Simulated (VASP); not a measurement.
A run of VASP 6.6.1 is set up as follows.

The input INCAR:

```
SYSTEM = C
PREC = Accurate
ENCUT = 450
EDIFF = 1E-7
ISMEAR = -1
SIGMA = 0.05
LREAL = .False.
LASPH = .True.
NELM = 80
ALGO = Normal
ISIF = 2
LWAVE = .False.
LCHARG = .False.
GGA = PE
IBRION = 2
NSW = 40
EDIFFG = -0.02
```

KPOINTS

```
regular mesh
0
Gamma
  2 2 2
  0 0 0
```

The input POSCAR:

```
C
1.0
    7.1440000000      0.0000000000      0.0000000000
    0.0000000000      7.1440000000      0.0000000000
    0.0000000000      0.0000000000      7.1440000000
C
63
Direct
    0.7500000000      0.2500000000      0.0000000000
    0.7500000000      0.0000000000      0.2500000000
    0.0000000000      0.0000000000      0.0000000000
    0.2500000000      0.2500000000      0.0000000000
    0.5000000000      0.5000000000      0.0000000000
    0.7500000000      0.7500000000      0.0000000000
    0.2500000000      0.0000000000      0.2500000000
    0.5000000000      0.2500000000      0.2500000000
    0.7500000000      0.5000000000      0.2500000000
    0.5000000000      0.0000000000      0.5000000000
    0.7500000000      0.2500000000      0.5000000000
    0.7500000000      0.0000000000      0.7500000000
    0.0000000000      0.5000000000      0.0000000000
    0.2500000000      0.7500000000      0.0000000000
    0.0000000000      0.2500000000      0.2500000000
    0.2500000000      0.5000000000      0.2500000000
    0.5000000000      0.7500000000      0.2500000000
    0.0000000000      0.0000000000      0.5000000000
    0.2500000000      0.2500000000      0.5000000000
    0.5000000000      0.5000000000      0.5000000000
    0.7500000000      0.7500000000      0.5000000000
    0.2500000000      0.0000000000      0.7500000000
    0.5000000000      0.2500000000      0.7500000000
    0.7500000000      0.5000000000      0.7500000000
    0.0000000000      0.7500000000      0.2500000000
    0.0000000000      0.5000000000      0.5000000000
    0.2500000000      0.7500000000      0.5000000000
    0.0000000000      0.2500000000      0.7500000000
    0.2500000000      0.5000000000      0.7500000000
    0.5000000000      0.7500000000      0.7500000000
    0.0000000000      0.7500000000      0.7500000000
    0.6250000000      0.1250000000      0.1250000000
    0.8750000000      0.3750000000      0.1250000000
    0.8750000000      0.1250000000      0.3750000000
    0.1250000000      0.1250000000      0.1250000000
    0.3750000000      0.3750000000      0.1250000000
    0.6250000000      0.6250000000      0.1250000000
    0.8750000000      0.8750000000      0.1250000000
    0.3750000000      0.1250000000      0.3750000000
    0.6250000000      0.3750000000      0.3750000000
    0.8750000000      0.6250000000      0.3750000000
    0.6250000000      0.1250000000      0.6250000000
    0.8750000000      0.3750000000      0.6250000000
    0.8750000000      0.1250000000      0.8750000000
    0.1250000000      0.6250000000      0.1250000000
    0.3750000000      0.8750000000      0.1250000000
    0.1250000000      0.3750000000      0.3750000000
    0.3750000000      0.6250000000      0.3750000000
    0.6250000000      0.8750000000      0.3750000000
    0.1250000000      0.1250000000      0.6250000000
    0.3750000000      0.3750000000      0.6250000000
    0.6250000000      0.6250000000      0.6250000000
    0.8750000000      0.8750000000      0.6250000000
    0.3750000000      0.1250000000      0.8750000000
    0.6250000000      0.3750000000      0.8750000000
    0.8750000000      0.6250000000      0.8750000000
    0.1250000000      0.8750000000      0.3750000000
    0.1250000000      0.6250000000      0.6250000000
    0.3750000000      0.8750000000      0.6250000000
    0.1250000000      0.3750000000      0.8750000000
    0.3750000000      0.6250000000      0.8750000000
    0.5625000000      0.9375000000      0.9375000000
    0.1250000000      0.8750000000      0.8750000000
```

Potentials or basis: VASP PAW PBE potentials, release 64 (C).

Launch:

```bash
$ cat potpaw_PBE.64/C/POTCAR > POTCAR
$ mpirun -np 1 vasp_std > vasp.out
```

Question: What does it give for the energy gained by relaxing?

Answer: 16.4 meV/atom.

Question: Estimate the band gap on the k mesh.

Answer: None (metal or under the smearing width).

Forces on the atoms (eV/Å):
```
C   -0.003  0.005  0.007
C   -0.003  0.007  0.005
C    0.005  0.008  0.008
C   -0.001  0.001 -0.008
C   -0.008 -0.005  0.008
C    0.001 -0.001  0.004
C   -0.001 -0.008  0.001
C    0.008  0.001  0.001
C    0.000  0.000 -0.003
C   -0.008  0.008 -0.005
C    0.000 -0.003  0.000
C    0.001  0.004 -0.001
C   -0.006  0.006  0.003
C   -0.005  0.003  0.007
C   -0.009 -0.006 -0.006
C    0.006  0.009 -0.006
C   -0.007  0.003  0.005
C   -0.006  0.003  0.006
C    0.006 -0.006  0.009
C   -0.003  0.006  0.006
C    0.008 -0.008  0.000
C   -0.005  0.007  0.003
C   -0.007  0.005  0.003
C    0.008  0.000 -0.008
C    0.000  0.000 -0.003
C   -0.009  0.009  0.009
C    0.003  0.000  0.000
C    0.000 -0.003  0.000
C    0.003  0.000  0.000
C   -0.004 -0.001 -0.001
C    0.000 -0.008 -0.008
C    0.004  0.001  0.001
C   -0.003  0.000  0.000
C   -0.003  0.000  0.000
C    0.000  0.008  0.008
C   -0.008  0.000  0.008
C    0.007 -0.005 -0.003
C    0.005 -0.007 -0.003
C   -0.008  0.008  0.000
C    0.003 -0.006 -0.006
C   -0.006  0.006 -0.009
C    0.007 -0.003 -0.005
C   -0.006 -0.009  0.006
C    0.005 -0.003 -0.007
C    0.000  0.003  0.000
C   -0.001 -0.004  0.001
C    0.009 -0.009 -0.009
C    0.000  0.003  0.000
C    0.008 -0.008  0.005
C    0.000  0.000  0.003
C    0.000  0.000  0.003
C   -0.008 -0.001 -0.001
C    0.001  0.008 -0.001
C   -0.001  0.001 -0.004
C    0.008  0.005 -0.008
C    0.001 -0.001  0.008
C    0.006 -0.003 -0.006
C    0.009  0.006  0.006
C    0.003 -0.007 -0.005
C    0.006 -0.006 -0.003
C    0.003 -0.005 -0.007
C    0.000  0.000  0.000
C   -0.005 -0.008 -0.008
```

Caveat: the k mesh is coarse (spacing up to 0.44 Å⁻¹), so the values aren't converged.

Timing: the PBE relaxation behind this (63 atoms in its input) took 39 min on one MPI rank of Intel Xeon Platinum 8259CL (Skylake/Cascade Lake). The host was shared with other jobs, which can slow a run.
